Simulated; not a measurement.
# Formation energy of CeTe₂ in the CdCl2-type structure

Method: PBE, scalar-relativistic; no spin polarisation; PAW, 420 eV, 10×10×10 k-mesh, Gaussian smearing of 0.05 eV. The datasets are the program's generated set soft_2.

The start was a prototype's sites filled with these elements, not a measured cell.

The structure is trigonal, space group R-3m (No. 166). Conventional cell: a = 4.525 Å, b = 4.525 Å, c = 21.043 Å, α = 90.00°, β = 90.00°, γ = 120.00°. Around Ce (site symmetry -3m) lie 6 Te at 3.10 Å. Te (site symmetry 3m) is surrounded by 3 Ce at 3.10 Å. (Shells end 15 % past the nearest neighbour.)

The elements were computed in their standard states with the same datasets, cutoff and functional. Total energies depend on the potentials used, so only differences within one code and one set of settings carry meaning.

Energy of the relaxed cell (3 atoms, smearing extrapolated to zero): -20538.815 eV. Elements, in eV/atom: Ce -6575.590, Te -6979.958.

Q: What is the formation energy?

A: [-20538.815 − (1 × -6575.590 + 2 × -6979.958)] / 3 = -1.10 eV/atom, or -106 kJ per mole of atoms.

The value is for 0 K, without zero-point energy. A negative value shows stability against the elements alone, not against other compounds or structures.

No spin–orbit coupling, a notable omission for heavy elements. The structure is built of weakly bound layers, and this functional has no dispersion term, so their spacing and all that hangs on it (volume, the soft elastic constants, low modes, dielectric constants) are poorly given.

Timing: the PBE single point behind this (3 atoms in its input) took 75 s (wall time) on 2 threads of Arm Neoverse V1, with a peak memory of 1.1 GiB. Launch command: `dft run input.yaml --threads 2 --pin off --max-ram 2662MiB --backend cpu --events-out ev --progress --plain --runs-dir out`. The host was shared, so the time is rough. The program was a development build.
